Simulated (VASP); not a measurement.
# LiSe in VASP: notebook

Runs on LiSe. Level: PBE+D3(BJ). Tasks: single point.

Everything below comes from runs of VASP 6.6.1. Logs are shortened: lines on timing, memory, paths and dates and some standing lists are left out, and cuts for length are marked.

## (1) The structure

The cell holds a slab with vacuum, 4 atoms: a = 3.313 Å, b = 3.313 Å, c = 30.000 Å, α = 90.00°, β = 90.00°, γ = 90.00°.

The cell was built by a generator and needn't be a form met in nature.

## (2) Single point, PBE+D3(BJ)

INCAR

```
ALGO = Fast ; DIPOL = 0.5 0.5 0.500
EDIFF = 1E-6 ; ENCUT = 520
GGA = PE ; IDIPOL = 3
ISIF = 2 ; ISMEAR = 0
IVDW = 12 ; LASPH = T
LCHARG = F ; LDIPOL = T
LREAL = F ; LWAVE = F
NBANDS = 17 ; NELM = 100
PREC = Accurate ; SIGMA = 0.1
```

KPOINTS

```
k-points
0
Gamma
  12 12 1
```

POSCAR

```
LiSe
1.0
    3.3134800430      0.0000000000      0.0000000000
    0.0000000000      3.3134800430      0.0000000000
    0.0000000000      0.0000000000     30.0000000000
Li Se
2 2
Direct
    0.0000000000      0.0000000000      0.5000000000
    0.5000000000      0.5000000000      0.5000000000
    0.0000000000      0.5000000000      0.5622094386
    0.5000000000      0.0000000000      0.4377905614
```

Potentials or basis: VASP PAW PBE potentials, release 64 (Li_sv, Se).

The run is started by

```console
$ cat potpaw_PBE.64/Li_sv/POTCAR potpaw_PBE.64/Se/POTCAR > POTCAR
$ mpirun -np 1 vasp_std > vasp.out
```

OUTCAR:

```text
EDIFF = 1E-6
   ENCUT = 520
   GGA = PE
   ISIF = 2
   ISMEAR = 0
   IVDW = 12
   LASPH = T
   LREAL = F
   NELM = 100
   PREC = Accurate
 IVDW          = 12

 ion  position               nearest neighbor table
   1  0.000  0.000  0.500-   2 2.34   2 2.34   2 2.34   2 2.34   3 2.50   4 2.50   4 2.50   3 2.50

   2  0.500  0.500  0.500-   1 2.34   1 2.34   1 2.34   1 2.34   4 2.50   4 2.50   3 2.50   3 2.50

   3  0.000  0.500  0.562-   1 2.50   2 2.50   1 2.50   2 2.50
   4  0.500  0.000  0.438-   1 2.50   2 2.50   2 2.50   1 2.50

  LATTYP: Found a simple tetragonal cell.
 ALAT       =     3.3134800430
 C/A-ratio  =     9.0539250609

  Lattice vectors:

 A1 = (   3.3134800430,   0.0000000000,   0.0000000000)
 A2 = (   0.0000000000,   3.3134800430,   0.0000000000)
 A3 = (   0.0000000000,   0.0000000000,  30.0000000000)

Analysis of symmetry for initial positions (statically):
=====================================================================
 Subroutine PRICEL returns:
 Original cell was already a primitive cell.

 Routine SETGRP: Setting up the symmetry group for a
 simple tetragonal supercell.

 Subroutine GETGRP returns: Found 16 space group operations
 (whereof  8 operations were pure point group operations)
 out of a pool of 16 trial point group operations.

The static configuration has the point symmetry D_2d.
 The point group associated with its full space group is D_4h.

Analysis of symmetry for dynamics (positions and initial velocities):
=====================================================================
 Subroutine PRICEL returns:
 Original cell was already a primitive cell.

 Routine SETGRP: Setting up the symmetry group for a
 simple tetragonal supercell.

 Subroutine GETGRP returns: Found 16 space group operations
 (whereof  8 operations were pure point group operations)
 out of a pool of 16 trial point group operations.

The dynamic configuration has the point symmetry D_2d.
 The point group associated with its full space group is D_4h.

 Subroutine INISYM returns: Found 16 space group operations
 (whereof  8 operations are pure point group operations),
 and found     1 'primitive' translations

----------------------------------------------------------------------------------------

                                     Primitive cell

  volume of cell :     329.3745

  direct lattice vectors                    reciprocal lattice vectors
     3.313480043  0.000000000  0.000000000     0.301797502  0.000000000  0.000000000
     0.000000000  3.313480043  0.000000000     0.000000000  0.301797502  0.000000000
     0.000000000  0.000000000 30.000000000     0.000000000  0.000000000  0.033333333

  length of vectors
     3.313480043  3.313480043 30.000000000     0.301797502  0.301797502  0.033333333

  position of ions in fractional coordinates (direct lattice)
     0.000000000  0.000000000  0.500000000
     0.500000000  0.500000000  0.500000000
     0.000000000  0.500000000  0.562209439
     0.500000000  0.000000000  0.437790561

  ion indices of the primitive-cell ions
   primitive index   ion index
                 1           1
                 2           2
                 3           3
                 4           4

----------------------------------------------------------------------------------------

 KPOINTS: k-points

Automatic generation of k-mesh.
 Grid dimensions read from file:
 generate k-points for:   12   12    1

 Generating k-lattice:

  Cartesian coordinates                     Fractional coordinates (reciprocal lattice)
     0.025149792  0.000000000  0.000000000     0.083333333  0.000000000  0.000000000
     0.000000000  0.025149792  0.000000000     0.000000000  0.083333333  0.000000000
     0.000000000  0.000000000  0.033333333     0.000000000  0.000000000  1.000000000

  Length of vectors
     0.025149792  0.025149792  0.033333333

  Shift w.r.t. Gamma in fractional coordinates (k-lattice)
     0.000000000  0.000000000  0.000000000

 Subroutine IBZKPT returns following result:
 ===========================================

 Found     28 irreducible k-points:

 Following reciprocal coordinates:
            Coordinates               Weight
  0.000000  0.000000  0.000000      1.000000
  0.083333  0.000000  0.000000      4.000000
  0.166667  0.000000  0.000000      4.000000
  0.250000  0.000000  0.000000      4.000000
  0.333333  0.000000  0.000000      4.000000
  0.416667  0.000000  0.000000      4.000000
[... 16 lines left out ...]
  0.333333  0.333333  0.000000      4.000000
  0.416667  0.333333  0.000000      8.000000
 [... further k-points ...]
   k-points           NKPTS =     28   k-points in BZ     NKDIM =     28   number of bands    NBANDS=     17
   number of dos      NEDOS =    301   number of ions     NIONS =      4
   total plane-waves  NPLWV = 175616
   dimension x,y,z NGX =    28 NGY =   28 NGZ =  224
   dimension x,y,z NGXF=    56 NGYF=   56 NGZF=  448
   ions per type =               2   2
   NGX,Y,Z   is equivalent  to a cutoff of  14.05, 14.05, 12.41 a.u.
   NGXF,Y,Z  is equivalent  to a cutoff of  28.10, 28.10, 24.83 a.u.
 SYSTEM =  unknown system
   PREC   = accura    normal or accurate (medium, high low for compatibility)
   ISTART =      0    job   : 0-new  1-cont  2-samecut
   ICHARG =      2    charge: 1-file 2-atom 10-const
   ISPIN  =      1    spin polarized calculation?
   LNONCOLLINEAR =      F non collinear calculations
   LSORBIT =      F    spin-orbit coupling
   LASPH  =      T    aspherical Exc in radial PAW
   ENCUT  =  520.0 eV  38.22 Ry    6.18 a.u.   6.16  6.16 55.78*2*pi/ulx,y,z
   NELM   =    100;   NELMIN=  2; NELMDL= -5     # of ELM steps
   EDIFF  = 0.1E-05   stopping-criterion for ELM
   LREAL  =      F    real-space projection
   EDIFFG = 0.1E-04   stopping-criterion for IOM
   NSW    =      0    number of steps for IOM
   IBRION =     -1    ionic relax: 0-MD 1-quasi-New 2-CG
   NFREE  =      0    steps in history (QN), initial steepest desc. (CG)
   ISIF   =      2    stress and relaxation
   ISYM   =      2    0-nonsym 1-usesym 2-fastsym
   POTIM  = 0.5000    time-step for ionic-motion
   TEBEG  =    0.0;   TEEND  =   0.0 temperature during run
   PSTRESS=    0.0 pullay stress
   NELECT =      18.0000    total number of electrons
   NUPDOWN=      -1.0000    fix difference up-down
   EMIN   =  10.00;   EMAX   =-10.00  energy-range for DOS
   EFERMI =   0.00;   METHOD = LEGACY
   ISMEAR =     0;   SIGMA  =   0.10  broadening in eV -4-tet -1-fermi 0-gaus
   EFERMI_NEDOS =   21; number of points for ismear=-14 and -15
   IALGO  =     68    algorithm
   IMIX   =      4    mixing-type and parameters
     AMIX     =   0.40;   BMIX     =  1.00
     AMIX_MAG =   1.60;   BMIX_MAG =  1.00
  volume/ion in A,a.u.               =      82.34       555.68
  Fermi-wavevector in a.u.,A,eV,Ry     =   0.621254  1.173999  5.251253  0.385956
  Thomas-Fermi vector in A             =   1.680693
   LORBIT       =      0    0 simple, 1 ext, 2 COOP (PROOUT), +10 PAW based schemes
   GGA     = PE    functional components
   LHFCALC =     F    Hartree Fock is set to
   AEXX    =    0.0000 exact exchange contribution
   IVDW    =    12    specifies the selected vdW correction
   LEPSILON=     F    determine dielectric tensor
   LRPA    =     F    only Hartree local field effects (RPA)
 non-spin polarized calculation
 RMM-DIIS sequential band-by-band and
 Gauss-broadening in eV      SIGMA  =   0.10
  energy-cutoff  :      520.00
  volume of cell :      329.37
 maximum number of plane-waves:      8924
 NGX is ok and might be reduce to    28
   NGX = 13   NGY = 13   NGZ =111

 number of electron      17.9999987 magnetization

 dipolmoment           0.000000      0.000000     -0.000000 electrons x Angstroem

 Free energy of the ion-electron system (eV)
  ---------------------------------------------------
  ext. energy  EPLUGINS =         0.00000000
  ---------------------------------------------------
  free energy    TOTEN  =       -12.42425792 eV

  energy without entropy =      -12.41368093  energy(sigma->0) =      -12.41896942

 E-fermi :  -4.1381     XC(G=0):  -2.3708

 val. band max:       -4.2511102183   @ k =   0.3333   0.1667   0.0000
 cond. band min:      -4.1280516248   @ k =   0.5000   0.1667   0.0000
 fundamental gap:      0.1230585935
 Fermi energy:        -4.1380548392

 k-point     1 :       0.0000    0.0000    0.0000
  band No.  band energies     occupation
      1     -49.5946      2.00000
      2     -49.4076      2.00000
      3     -16.8804      2.00000
      4     -16.7973      2.00000
      5      -7.2484      2.00000
      6      -6.2029      2.00000
[... 9 lines left out ...]
     16       3.5105      0.00000
     17       3.5126      0.00000

 k-point     2 :       0.0833    0.0000    0.0000
  band No.  band energies     occupation
      1     -49.5912      2.00000
      2     -49.4106      2.00000
      3     -16.8336      2.00000
      4     -16.7507      2.00000
      5      -7.2053      2.00000
      6      -6.1658      2.00000
[... 9 lines left out ...]
     16       3.5745      0.00000
     17       3.6983      0.00000

 k-point     3 :       0.1667    0.0000    0.0000
  band No.  band energies     occupation
      1     -49.5814      2.00000
      2     -49.4195      2.00000
      3     -16.7001      2.00000
      4     -16.6188      2.00000
      5      -7.0842      2.00000
      6      -6.0794      2.00000
[... 392 lines left out ...]
 k-point    23 :       0.3333    0.3333    0.0000
  band No.  band energies     occupation
      1     -49.5202      2.00000
      2     -49.4734      2.00000
      3     -15.7100      2.00000
      4     -15.6657      2.00000
      5      -6.7272      2.00000
      6      -6.5267      2.00000
[... 9 lines left out ...]
     16       4.2712      0.00000
     17       4.7687      0.00000

 k-point    24 :       0.4167    0.3333    0.0000
  band No.  band energies     occupation
      1     -49.5084      2.00000
      2     -49.4841      2.00000
      3     -15.5376      2.00000
      4     -15.5122      2.00000
      5      -7.0763      2.00000
      6      -6.9721      2.00000
[... 9 lines left out ...]
     16       4.5382      0.00000
     17       4.7186      0.00000

 [... further k-points ...]

------------------------ aborting loop because EDIFF is reached ----------------------------------------

 vacuum level on the upper side and lower side of the slab       (xc-potential included)        -0.008        -0.008

 Edisp (eV)   -0.92404

 E8    (eV) :    -0.4060

  FORCE on cell =-STRESS in cart. coord.  units (eV):
  Direction    XX          YY          ZZ          XY          YZ          ZX
  --------------------------------------------------------------------------------------
  -------------------------------------------------------------------------------------
  Total      -0.00066    -0.00066     0.01585     0.00000     0.00000     0.00000
  in kB      -0.00321    -0.00321     0.07710     0.00000     0.00000     0.00000
  external pressure =        0.02 kB  Pullay stress =        0.00 kB

 VOLUME and BASIS-vectors are now :
 -----------------------------------------------------------------------------
  energy-cutoff  :      520.00
  volume of cell :      329.37
      direct lattice vectors                 reciprocal lattice vectors
     3.313480043  0.000000000  0.000000000     0.301797502  0.000000000  0.000000000
     0.000000000  3.313480043  0.000000000     0.000000000  0.301797502  0.000000000
     0.000000000  0.000000000 30.000000000     0.000000000  0.000000000  0.033333333

 POSITION                                       TOTAL-FORCE (eV/Angst)
 -----------------------------------------------------------------------------------
      0.00000      0.00000     15.00000         0.000000      0.000000      0.000000
      1.65674      1.65674     15.00000        -0.000000     -0.000000      0.000000
      0.00000      1.65674     16.86628        -0.000000      0.000000      0.014257
      1.65674      0.00000     13.13372        -0.000000     -0.000000     -0.014257
 -----------------------------------------------------------------------------------
    total drift:                                0.000000      0.000000      0.000000

  FREE ENERGIE OF THE ION-ELECTRON SYSTEM (eV)
  ---------------------------------------------------
  free  energy   TOTEN  =       -13.3483029141 eV

  energy  without entropy=      -13.3377259203  energy(sigma->0) =      -13.34301442

 vacuum level on the upper side and lower side of the slab         1.830         1.830
```

Run time: 2.4 min. Hardware: 1 thread of Intel Xeon 6975P-C (Granite Rapids), shared host; peak memory 0.51 GiB.

Results:

```yaml
Free_energy: -13.3483 eV
Largest_force: 0.014 eV/Å
Band_gap_on_the_k_mesh: none (metal or under the smearing width)
Dispersion_energy_per_atom: -0.231 eV
```

Forces on the atoms (eV/Å):
```
Li   0.000  0.000  0.000
Li   0.000  0.000  0.000
Se   0.000  0.000  0.014
Se   0.000  0.000 -0.014
```

Levels at points of the mesh, in eV from the Fermi level:
| k point | band 6 | band 7 | band 8 | band 9 | band 10 | band 11 |
| --- | --- | --- | --- | --- | --- | --- |
| (0.00, 0.00, 0.00) | -2.06 | 0.35 | 0.35 | 0.92 | 0.92 | 4.45 |
| (0.50, 0.00, 0.00) | -3.87 | -1.80 | -1.80 | 1.34 | 1.34 | 4.41 |
| (0.50, 0.50, 0.00) | -2.70 | -2.67 | -2.67 | -1.57 | -1.57 | 3.37 |

Caveat: the cutoff is under 1.25 times the usual one of these potentials, so pressure, stress and relaxed cells hold a basis-set (Pulay) error.

## (3) Single point, PBE+D3(BJ) (strain along x -0.020, atoms relaxed)

INCAR

```
SYSTEM = LiSe
PREC = Accurate
ENCUT = 520
EDIFF = 1E-6
ISMEAR = 0
SIGMA = 0.1
LREAL = .FALSE.
LASPH = .TRUE.
NELM = 100
ALGO = Fast
ISIF = 2
LWAVE = .FALSE.
LCHARG = .TRUE.
LDIPOL = .TRUE.
IDIPOL = 3
DIPOL = 0.5 0.5 0.480
GGA = PE
IVDW = 12
LELF = .TRUE.
LVHAR = .TRUE.
LVACPOTAV = .TRUE.
NBANDS = 17
```

KPOINTS

```
regular mesh
0
G
  12 12 1
  0 0 0
```

POSCAR

```
LiSe
1.0
    3.2472103291      0.0000000000      0.0000000000
    0.0000000000      3.3134799277      0.0000000000
    0.0000000000      0.0000000000     31.2651311560
Li Se
2 2
Direct
    0.0000000000      0.0000000000      0.4808030787
    0.5000000000      0.5000000000      0.4787323171
    0.0000000000      0.5000000000      0.5396511055
    0.5000000000      0.0000000000      0.4198842903
```

Potentials or basis: VASP PAW PBE potentials, release 64 (Li_sv, Se).

The run is started by

```console
$ cat potpaw_PBE.64/Li_sv/POTCAR potpaw_PBE.64/Se/POTCAR > POTCAR
$ mpirun -np 1 vasp_std > vasp.out
```

Wall time 8.7 min (1 thread of Intel Xeon Platinum 8488C (Sapphire Rapids), shared host); peak memory 0.57 GiB.

Results (log left out):

| Quantity | Value |
| --- | --- |
| Free energy | -13.3499 eV |
| Largest force | 0.013 eV/Å |
| Band gap on the k mesh | none (metal or under the smearing width) |
| Dispersion energy per atom | -0.236 eV |
| Work function of the upper face | 5.88 eV |
| Work function of the lower face | 5.88 eV |

Forces on the atoms (eV/Å):
```
Li   0.000  0.000 -0.001
Li   0.000  0.000  0.001
Se   0.000  0.000  0.013
Se   0.000  0.000 -0.013
```

Levels at points of the mesh, in eV from the Fermi level:
```
           k point  band 5  band 6  band 7  band 8  band 9  band 10  band 11  band 12  band 13  band 14
(0.00, 0.00, 0.00)   -3.25   -2.23    0.21    0.55    0.79     1.09     4.37     5.24     5.64     5.85
(0.50, 0.00, 0.00)   -4.07   -4.07   -1.83   -1.83    1.29     1.29     4.21     4.21     7.82     7.84
(0.00, 0.50, 0.00)   -3.99   -3.99   -1.97   -1.97    1.51     1.51     4.33     4.33     7.72     7.72
(0.50, 0.50, 0.00)   -2.92   -2.92   -2.70   -2.70   -1.64    -1.64     3.26     3.26     7.40     7.40
```

Caveat: the cutoff is under 1.25 times the usual one of these potentials, so pressure, stress and relaxed cells hold a basis-set (Pulay) error.
